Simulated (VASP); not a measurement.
## From an unnamed-code input to VASP: RbCl (rocksalt)

Unnamed-code input

```yaml
crystal:
  lattice:
    - [0.0, 3.3481350697, 3.3481350697]
    - [3.3481350697, 0.0, 3.3481350697]
    - [3.3481350697, 3.3481350697, 0.0]
  atoms:
    - { symbol: Rb, position: [0.0, 0.0, 0.0] }
    - { symbol: Cl, position: [0.5, 0.5, 0.5] }
kpoints:
  mp_grid: { grid: [6, 6, 6] }
hamiltonian:
  xc: lda
scf:
  occupations: { method: fermi_dirac, width: 0.02 }
relax:
  f_tol: 0.005
  cell: {}
```

Task: Which VASP files do the same job?

Result: 

INCAR

```
ENCUT = 600
LCHARG = .FALSE.
GGA = CA
NBANDS = 15
ISIF = 3
EDIFFG = -5E-3
PREC = Accurate
LREAL = .FALSE.
LASPH = .TRUE.
EDIFF = 1E-7
IBRION = 2
NSW = 40
NELM = 120
LWAVE = .FALSE.
SIGMA = 0.02
ISMEAR = -1
```

KPOINTS

```
KPOINTS created by Atomic Simulation Environment
0
Gamma
6 6 6
0 0 0
```

POSCAR

```
Rb Cl
 1.0000000000000000
     0.0000000000000000    3.3481350697271832    3.3481350697271832
     3.3481350697271832    0.0000000000000000    3.3481350697271832
     3.3481350697271832    3.3481350697271832    0.0000000000000000
 Rb  Cl
   1   1
Cartesian
  0.0000000000000000  0.0000000000000000 -0.0000000000000000
  3.3481350697271832  3.3481350697271832  3.3481350697271832
```

VASP ran with the recommended LDA PAW datasets (16 valence electrons in the cell). Other inputs would serve too.

```json
{"": "relaxed cell vector lengths", "unnamed code": "4.510, 4.510, 4.510 Å", "VASP": "4.513, 4.513, 4.513 Å"}
{"": "relaxed cell volume", "unnamed code": "64.87 Å³", "VASP": "65.00 Å³"}
```

Datasets and cutoffs are each program's own. VASP's cell holds 16 valence electrons and the unnamed code's 16. LDA means the Perdew–Zunger form with relativistic exchange in VASP and the Perdew–Wang form in the unnamed code.

Timing: the LDA relaxation behind this (2 atoms in its input) needed 17 s of wall time on one MPI rank of Intel Xeon Platinum 8488C. Launch command: `mpirun -np 1 vasp_std`. The host was shared, so the time is rough.
